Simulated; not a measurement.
An input:

```yaml
crystal:
  lattice:
    - [0.0, 2.6722790431, 2.6722790431]
    - [2.6722790431, 0.0, 2.6722790431]
    - [2.6722790431, 2.6722790431, 0.0]
  atoms:
    - { symbol: Yb, position: [0.0, 0.0, 0.0] }
hamiltonian:
  xc: revpbe
  pseudopotentials:
    kind: paw_fr
    paw:
      Yb: "pseudopotentials/Yb.paw"
basis:
  ecutwfc: 420
  fft_grid_basis: typed
kpoints:
  mp_grid: { grid: [10, 10, 10], shift: [0, 0, 0] }
magnetization:
  noncollinear: true
  spin_orbit: true
scf:
  occupations: { method: fermi_dirac, width: 0.1 }
```

Terminal output

```
Engine: dft, x86_64-unknown-linux-gnu
Pseudopotentials: kind: paw_fr
Pseudopotential: Yb, paw_fr, valence charge 24, recommended cutoff 420 eV (normal) 
Functional definition: revPBE
  parameter kappa = 1.245
  parameter beta = 0.06672455060314922
  exchange = pbe_x(kappa = kappa, mu = beta*pi^2/3)
  correlation = pbe_c(beta = beta)
non-collinear run that drives no moment, with spin-orbit: no starting moment large enough to seed its density (crystal.atoms[].spin), no starting occupations that ask for one, no magnetisation constraint and no magnetic field, so the semilocal B_xc is pinned to zero
Crystal: 1 atoms, lattice volume = 38.166 Å³
Basis set: ecut = 420 eV, 725 PW (Γ)
Bands: 32, of which v1, the nominal top of the filled ones, is band 24 counted from 1 (23 counted from 0)
Symmetry: 48 space group operations + 48 with time reversal
Magnetic group: BNS 225.117 (UNI 1619), of the structure as read, at distance tolerance 3.4e-5 Å
k-points: 47 of 1000
Projection manifold: j_resolved (fully-relativistic pseudo-atomic orbitals)
Non-local potential: Yb, projectors of the file, l = 0: 3, l = 1: 4, l = 2: 4, l = 3: 6
PAW form: soft (Blöchl's): semilocal exchange-correlation on the pseudo side does not see the compensation charge
PAW frozen core: Yb, regenerated for the run's functional, and the local potential with it (the file was generated under x = pbe(κ = 0.804, μ = 0.2195149727645171), c = pbe(β = 0.06672455060314922))
PAW one-centre angular grid: Yb, 590 points (default); XC on 64 Gauss nodes
Initial density: superposition of atomic densities (chi_scale 0.1, normalization cell)
Initial wavefunctions: pseudopotential atomic-orbital guess
Functional: x = revpbe(κ = 1.245, μ = 0.2195149727645171), c = pbe(β = 0.06672455060314922)
SCF iter   1: F=—  HF=-13819.635804 eV  |F-HF|=—  |Δ(HF+E_count)|=         —  Δρ=9.53e-3  dr2=3.76e-2  dr2_m=0.00e0 (ungated)  ethr=3.10e-3  |M|=0.00e0 ∫|m|=0.00e0 μB  |m|>n=0.0e0 m-floor=0.0e0 τ_xc=0.0e0  β_m=0.30  ⟨swp⟩=7.3  Hψ=3925  notcnv=0
spin=Noncollinear: Kerker preconditioning applied to the charge; magnetization (m_x, m_y, m_z) channels mix plain (no charge-response kernel on spin).
SCF iter   2: F=—  HF=-13819.645325 eV  |F-HF|=—  |Δ(HF+E_count)|=   9.52e-3  Δρ=1.80e-2  dr2=1.37e-1  dr2_m=0.00e0 (ungated)  ethr=1.57e-4  |M|=0.00e0 ∫|m|=0.00e0 μB  |m|>n=0.0e0 m-floor=0.0e0 τ_xc=0.0e0  β_m=0.30  ⟨swp⟩=2.1  Hψ=1565  notcnv=0
SCF iter   3: F=—  HF=-13819.648558 eV  |F-HF|=—  |Δ(HF+E_count)|=   3.23e-3  Δρ=1.94e-2  dr2=1.05e-1  dr2_m=0.00e0 (ungated)  ethr=1.57e-4  |M|=0.00e0 ∫|m|=0.00e0 μB  |m|>n=0.0e0 m-floor=0.0e0 τ_xc=0.0e0  β_m=0.03  ⟨swp⟩=2.0  Hψ=1175  notcnv=0  defer=2
SCF iter   4: F=—  HF=-13819.642547 eV  |F-HF|=—  |Δ(HF+E_count)|=   6.01e-3  Δρ=1.05e-2  dr2=3.40e-2  dr2_m=0.00e0 (ungated)  ethr=1.57e-4  |M|=0.00e0 ∫|m|=0.00e0 μB  |m|>n=0.0e0 m-floor=0.0e0 τ_xc=0.0e0  β_m=0.06  ⟨swp⟩=1.0  Hψ=924  notcnv=0
SCF iter   5: F=—  HF=-13819.644059 eV  |F-HF|=—  |Δ(HF+E_count)|=   1.51e-3  Δρ=5.97e-3  dr2=1.61e-2  dr2_m=0.00e0 (ungated)  ethr=1.42e-4  |M|=0.00e0 ∫|m|=0.00e0 μB  |m|>n=0.0e0 m-floor=0.0e0 τ_xc=0.0e0  β_m=0.09  ⟨swp⟩=1.0  Hψ=754  notcnv=0
SCF iter   6: F=—  HF=-13819.648472 eV  |F-HF|=—  |Δ(HF+E_count)|=   4.41e-3  Δρ=8.36e-3  dr2=1.93e-2  dr2_m=0.00e0 (ungated)  ethr=6.71e-5  |M|=0.00e0 ∫|m|=0.00e0 μB  |m|>n=0.0e0 m-floor=0.0e0 τ_xc=0.0e0  β_m=0.13  ⟨swp⟩=1.0  Hψ=750  notcnv=0
SCF iter   7: F=—  HF=-13819.648285 eV  |F-HF|=—  |Δ(HF+E_count)|=   1.86e-4  Δρ=1.11e-3  dr2=6.29e-4  dr2_m=0.00e0 (ungated)  ethr=6.71e-5  |M|=0.00e0 ∫|m|=0.00e0 μB  |m|>n=0.0e0 m-floor=0.0e0 τ_xc=0.0e0  β_m=0.26  ⟨swp⟩=2.2  Hψ=1201  notcnv=0
SCF iter   8: F=—  HF=-13819.648204 eV  |F-HF|=—  |Δ(HF+E_count)|=   8.14e-5  Δρ=1.25e-3  dr2=5.51e-4  dr2_m=0.00e0 (ungated)  ethr=2.62e-6  |M|=0.00e0 ∫|m|=0.00e0 μB  |m|>n=0.0e0 m-floor=0.0e0 τ_xc=0.0e0  β_m=0.63  ⟨swp⟩=2.3  Hψ=1320  notcnv=0
SCF iter   9: F=—  HF=-13819.648277 eV  |F-HF|=—  |Δ(HF+E_count)|=   7.30e-5  Δρ=5.26e-4  dr2=8.33e-5  dr2_m=0.00e0 (ungated)  ethr=2.30e-6  |M|=0.00e0 ∫|m|=0.00e0 μB  |m|>n=0.0e0 m-floor=0.0e0 τ_xc=0.0e0  β_m=0.82  ⟨swp⟩=2.0  Hψ=1088  notcnv=0
SCF iter  10: F=—  HF=-13819.648286 eV  |F-HF|=—  |Δ(HF+E_count)|=   8.88e-6  Δρ=3.04e-4  dr2=3.02e-5  dr2_m=0.00e0 (ungated)  ethr=3.47e-7  |M|=0.00e0 ∫|m|=0.00e0 μB  |m|>n=0.0e0 m-floor=0.0e0 τ_xc=0.0e0  β_m=0.91  ⟨swp⟩=1.4  Hψ=891  notcnv=0
SCF iter  11: F=—  HF=-13819.648286 eV  |F-HF|=—  |Δ(HF+E_count)|=   3.32e-8  Δρ=1.50e-4  dr2=7.64e-6  dr2_m=0.00e0 (ungated)  ethr=1.26e-7  |M|=0.00e0 ∫|m|=0.00e0 μB  |m|>n=0.0e0 m-floor=0.0e0 τ_xc=0.0e0  β_m=0.87  ⟨swp⟩=1.0  Hψ=746  notcnv=0
SCF iter  12: F=-13819.648286 eV  HF=-13819.648286 eV  |F-HF|=5.68e-8  |Δ(HF+E_count)|=   2.07e-7  Δρ=1.39e-5  dr2=5.52e-8  dr2_m=0.00e0 (ungated)  ethr=4.17e-10  |M|=0.00e0 ∫|m|=0.00e0 μB  |m|>n=0.0e0 m-floor=0.0e0 τ_xc=0.0e0  ⟨swp⟩=3.1  Hψ=2819  notcnv=0
SCF 1 converged in 12 iterations: F = -13819.648286 eV  dr2 = 5.52e-8
SCF converged after 12 iterations
Magnetization: |M| = 0.0000 μB,  M = (+0.0000, +0.0000, +0.0000) μB
Absolute magnetization: 0.0000 μB (∫|m|)
  site 0: m = (+0.0000, +0.0000, +0.0000) μB, |m| = 0.0000 μB  (R = 1.56 Å)
Free energy (F): -13819.648286 eV
Harris-Foulkes:  -13819.648286 eV  (|F-HF|=5.68e-8)
Internal energy: -13819.522596 eV  (E = F + TS)
E sigma→0 (E₀):  -13819.585441 eV
Entropy (-TS):   -0.125690 eV (-125.690 meV/atom)
Fermi energy:    10.069693 eV
--- Per-component energies (eV) ---
  E_band       = -28.334373
  E_kinetic    = 353.980543
  E_local      = -6397.579224  (includes V_loc(G=0)·N_el)
  E_nonlocal   = 544.572654
  E_hartree    = 2776.275676
  E_xc         = -163.225935
  E_vxc        = -202.787411  (∫ρ·V_xc dr)
  E_paw        = -7375.832060  (= ΣΔE_a)
  E_vpaw       = 120.904597  (= ΣTr[D̂ρ^β])
  E_aug_tail   = 0.000003  (compensation charges beyond the density's cutoff)
  E_ewald      = -3557.613476
  E_core_change = -0.100776  (= ΣΔE_core)
  E_smearing   = -0.125690  (= −TS)
  E_closure    = 0.000000  (closes the sum)
  Σ components = -13819.648286   (vs F -13819.648286, Δ=0.00e0)
```

The run behind this took 11 s (wall time) on one thread (processor not recorded). The program was a development build.
